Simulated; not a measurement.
## Formation energy of GdRh (CsCl-type structure)

The computed numbers are results of PBEsol, scalar-relativistic (collinear spin) in a plane-wave PAW code at 420 eV, Γ-centred 10×10×10 mesh, 0.05 eV Gaussian smearing. The datasets are the program's generated set soft_2.

The start was a prototype's sites filled with these elements; the Crystallography Open Database holds the compound in this structure.

Symmetry: Pm-3m, No. 221, cubic system. Conventional cell: a = 3.405 Å, b = 3.405 Å, c = 3.405 Å, α = 90.00°, β = 90.00°, γ = 90.00°. Around Gd (site symmetry m-3m) lie 8 Rh at 2.95 Å. Rh (site symmetry m-3m) has 8 Gd at 2.95 Å as nearest neighbours. (Neighbours are counted to 15 % beyond the shortest distance.)

The elements were computed in their standard states with the same datasets, cutoff and functional. The compound's run is ferromagnetic, with site spin moments Gd 6.95; Rh -0.12 μB. Absolute energies hang on the potentials; compare differences alone.

Energy of the relaxed cell (2 atoms, smearing extrapolated to zero): -15568.194 eV. Elements, in eV/atom: Gd -9227.984, Rh -6338.746.

Q: What is the formation energy?

A: [-15568.194 − (1 × -9227.984 + 1 × -6338.746)] / 2 = -0.73 eV/atom, or -71 kJ per mole of atoms.

The value is for 0 K, without zero-point energy. A negative value shows stability against the elements alone, not against other compounds or structures.

Without a U the 4f levels of Gd lie too near the Fermi level, so their share of the states there, and what hangs on it, is overstated. These numbers lack spin–orbit coupling. Site moments are of spin, integrated over atomic spheres. No antiparallel order was tried.

Run time: the run behind this (2 atoms in its input, 2 SCF iterations) took 12 s (wall time) on 4 threads (processor not recorded). Launch command: `dft run input.yaml --threads 4 --pin off --max-ram 4096MiB --backend cpu --events-out ev --progress --plain --runs-dir out`. The program was a development build.
